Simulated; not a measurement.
**Structure optimisation: platinum, bcc**

Computed with an electronic-structure code, DFT, BLYP, plane waves (420 eV) with PAW, scalar-relativistic. (PAW data from PBE, frozen cores regenerated.)

k-point mesh 14×14×14, Fermi-Dirac smearing 0.1 eV, no spin polarisation. Cell and atoms relax.

Starting structure:

```yaml
crystal:
  lattice:
    - [-1.5568832667, 1.5568832667, 1.5568832667]
    - [1.5568832667, -1.5568832667, 1.5568832667]
    - [1.5568832667, 1.5568832667, -1.5568832667]
  atoms:
    - { symbol: Pt, position: [0.0, 0.0, 0.0] }
hamiltonian:
  xc: blyp
  pseudopotentials:
    kind: paw
    paw:
      Pt: "pseudopotentials/Pt.paw"
basis:
  ecutwfc: 420
  fft_grid_basis: typed
kpoints:
  mp_grid: { grid: [14, 14, 14], shift: [0, 0, 0] }
magnetization:
  spin_polarized: false
scf:
  occupations: { method: fermi_dirac, width: 0.1 }
relax:
  max_steps: 60
  f_tol: 0.01
  cell: {}
```

Task: The pressure at the start is 28.5 GPa. By how much does the volume change?

Result: From 15.09 to 16.86 Å³ per atom, 11.7 %. The final cell has a = 3.231 Å.

Task: How much energy does the relaxation gain?

Result: 139.1 meV per atom.

Path of the relaxation (the plane waves are chosen anew near the end, which can shift the energy a little):

| step | E − E(final) (meV/atom) | V (Å³/atom) | P (GPa) | max force (eV/Å) |
| --- | --- | --- | --- | --- |
| 0 | 139.07 | 15.095 | 28.47 | 0.000 |
| 1 | 12.90 | 17.463 | -6.12 | 0.000 |
| 2 | 1.32 | 16.992 | -1.48 | 0.000 |
| 3 | 0.64 | 16.846 | 0.13 | 0.000 |
| 4 | 0.64 | 16.857 | 0.00 | 0.000 |
| 5 | 0.00 | 16.857 | 0.01 | 0.000 |

Cost: the BLYP relaxation behind this took 1.7 s of wall time on 2 threads of AMD EPYC 9R45 (Zen 5). The command was `dft run input.yaml --threads 2 --pin off --max-ram 5120MiB --backend cpu --events-out ev --progress --plain --runs-dir out`. The host was shared, so the time is rough. The program was a development build.
